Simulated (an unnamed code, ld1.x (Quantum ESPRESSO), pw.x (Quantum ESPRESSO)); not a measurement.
Equation-of-state test of one ultrasoft potential (aluminium (Al))

- Element: aluminium (Al)
- Generator: ld1.x (Quantum ESPRESSO) 7.5
- Type: ultrasoft
- Functional: LDA (PW92)
- Relativity: scalar-relativistic
- Frozen core: [Ne]
- Valence charge: 3
- Reference configuration: 3s2 3p1
- Partial waves: 3s (bound): rcut 1.45, rcutus 1.90 bohr; 3s channel at 2.35 Ry: rcut 1.45, rcutus 1.90 bohr; 3p (bound): rcut 3.00, rcutus 3.25 bohr; 3p channel at 0.2 Ry: rcut 3.00, rcutus 3.25 bohr
- Local potential: all-electron potential smoothed inside 1.55 bohr (lloc = -1)
- Core correction: a·sin(br)/r model core inside 0.85 bohr
- Augmentation charge: PSQ, inside the norm-conserving radii

Atomic tests: cutoffs needed: 8 Ry and 10 Ry (the cutoffs (Ry, on a coarse ladder) from which the occupation-weighted sum of valence levels, in a spherical-Bessel basis at the reference potential, stays within 10 and 1 mRy of its value at 400 Ry); ghost test: no extra level below or beside the all-electron valence levels (s, p, d, f tested) (spherical-Bessel basis up to 400 Ry, 20 bohr box); largest excitation error: -37 meV (all-electron minus pseudo) for 3s1 3p0, out of 7 test configurations.

Crystal test: sc Al in pw.x 7.5, no spin, 12³ k-points, Fermi–Dirac smearing 0.01 Ry, cutoffs 40/320 Ry. The lattice is a test structure that the element need not adopt, and mesh and smearing are coarse.

pw.x input:

```
&control
  calculation='scf', prefix='x', pseudo_dir='./', outdir='./tmp', tstress=.true., disk_io='none'
/
&system
  ibrav=0, nat=1, ntyp=1, ecutwfc=40, ecutrho=320, nbnd=8,
  occupations='smearing', smearing='fd', degauss=0.01
/
&electrons
  conv_thr=1e-09, mixing_beta=0.4, electron_maxstep=70
/
ATOMIC_SPECIES
Al 1.0 Al.UPF
CELL_PARAMETERS angstrom
  2.67903284 0.00000000 0.00000000
  0.00000000 2.67903284 0.00000000
  0.00000000 0.00000000 2.67903284
ATOMIC_POSITIONS crystal
Al 0.0000 0.0000 0.0000
K_POINTS automatic
12 12 12 0 0 0
```

```bash
pw.x < Al.scf.in > Al.scf.out
```

How does the run end?

It converges; the pressure is 2.64 GPa against 0.27 GPa from all-electron LAPW. The largest radius (3.25 bohr) exceeds half the bond length (2.53 bohr), so the spheres overlap, which is one possible source of error among others. This is a poor potential for the solid. The log shows:

```
Message from routine setup:
     using ibrav=0 with symmetry is DISCOURAGED, use correct ibrav instead
     lattice parameter (alat)  =       5.0626  a.u.
     unit-cell volume          =     129.7570 (a.u.)^3
     number of electrons       =         3.00
     number of Kohn-Sham states=            8
     kinetic-energy cutoff     =      40.0000  Ry
     charge density cutoff     =     320.0000  Ry
     scf convergence threshold =      1.0E-09
     Exchange-correlation= PW
     number of k points=    84  Fermi-Dirac smearing, width (Ry)=  0.0100
     iteration #  1     ecut=    40.00 Ry     beta= 0.40
     total energy              =     -11.64349750 Ry
     estimated scf accuracy    <       0.00118266 Ry
     iteration #  2     ecut=    40.00 Ry     beta= 0.40
     total energy              =     -11.64364961 Ry
     estimated scf accuracy    <       0.00041350 Ry
     iteration #  3     ecut=    40.00 Ry     beta= 0.40
     total energy              =     -11.64366213 Ry
     estimated scf accuracy    <       0.00000274 Ry
     iteration #  4     ecut=    40.00 Ry     beta= 0.40
     total energy              =     -11.64366229 Ry
     estimated scf accuracy    <          7.6E-09 Ry
     iteration #  5     ecut=    40.00 Ry     beta= 0.40
     the Fermi energy is     5.8348 ev
!    total energy              =     -11.64366229 Ry
     estimated scf accuracy    <          7.1E-10 Ry
     smearing contrib. (-TS)   =      -0.00222595 Ry
     The total energy is F=E-TS. E is the sum of the following terms:
     one-electron contribution =       2.65556744 Ry
     hartree contribution      =       0.03171396 Ry
     xc contribution           =      -9.28477117 Ry
     ewald contribution        =      -5.04394657 Ry
     convergence has been achieved in   5 iterations
          total   stress  (Ry/bohr**3)                   (kbar)     P=       26.39
     Message from routine punch:
     Nothing written, as per user request (disk_io='none')
```

One of the runs behind this took 3.5 s of wall time on one thread (processor not recorded).
